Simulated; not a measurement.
The calculation used DFT PBE, scalar-relativistic, plane waves, PAW. Settings: cutoff 420 eV, Γ-centred meshes spaced at most about 0.3 Å⁻¹, and about 0.25 Å⁻¹ or finer for metals (2π included), Gaussian smearing. No spin polarisation in the final relaxations.

These are static total energies at zero pressure.

Compare these two cells of Si3W2, each relaxed at this level.

A. Space group P-62m (No. 189), hexagonal, a = 4.809 Å, c = 3.961 Å. Around Si lie 2 Si at 2.50 Å, 4 W at 2.60 Å and 4 Si at 2.92 Å; W is surrounded by 6 Si at 2.60 Å and 3 W at 2.78 Å.

B. Space group Cmmm (No. 65), orthorhombic, a = 5.219 Å, b = 7.599 Å, c = 4.888 Å. Around Si on a site of symmetry 2/m lie 2 Si at 2.30 Å, 2 W at 2.44 Å and 2 Si at 2.61 Å; Si on a site of symmetry mmm has 4 Si at 2.30 Å; W is surrounded by 2 Si at 2.44 Å and 2 W at 2.61 Å.

Task: Which is lower in energy, and by how much?

Result: A is lower, by 1.21 eV/atom. A has space group P-62m (No. 189), 15.9 Å³/atom and no gap on its mesh; B has space group Cmmm (No. 65), 19.4 Å³/atom and no gap. Counting Si atoms around W (those within 1.25 times the shortest such distance or 1.15 times the sum of covalent radii), A has W 6 and B has W 2. A holds Si–Si units of three or more atoms (shortest 2.50 Å); B holds Si–Si nets (shortest 2.30 Å). The denser one is the lower, and pressure would at first widen the difference. Even the lower one lies +0.22 eV/atom against the reference forms of the elements (uncorrected), so neither is stable at this level. Both come from invented guesses. A third cell relaxed alike, in P-3m1, lies 35 meV/atom below the lower of the two.

These runs have no spin–orbit coupling, which can matter for W. Cells relaxed within their symmetry can be saddle points.

The large energy gap most likely reflects how well each cell lets tungsten bond. In A, each W has six Si neighbours at 2.60 Å and three W at 2.78 Å, so its 5d states can mix with Si 3p and with each other in many directions. B has shorter contacts, with W–Si at 2.44 Å and Si–Si at 2.30 Å, but only two Si around each W. A few strong bonds evidently don't make up for the missing ones, as expected for a transition metal with a half-filled d band. The Si–Si contacts in A, at 2.50 Å, are longer than a normal single bond and probably contribute less than the W–Si framework.

The ordering of A and B is clear, but A is not the ground state at this composition, since the P-3m1 cell is lower. That cell also remains above the elements. Because WSi2 and W5Si3 are known stable silicides, the driving force for A to decompose should be larger than the comparison with the elements suggests.

Timing: 3 of the runs behind this (PBE cell relaxation; inputs of 5 atoms) took 66 s to 1.9 min of wall time each, on one thread of Arm Neoverse V2. Launch command: `dft run input.yaml --threads 1 --pin off --max-ram 2560MiB --backend cpu --events-out ev --progress --plain --runs-dir out`. The hosts were shared with other jobs. The program was a development build.
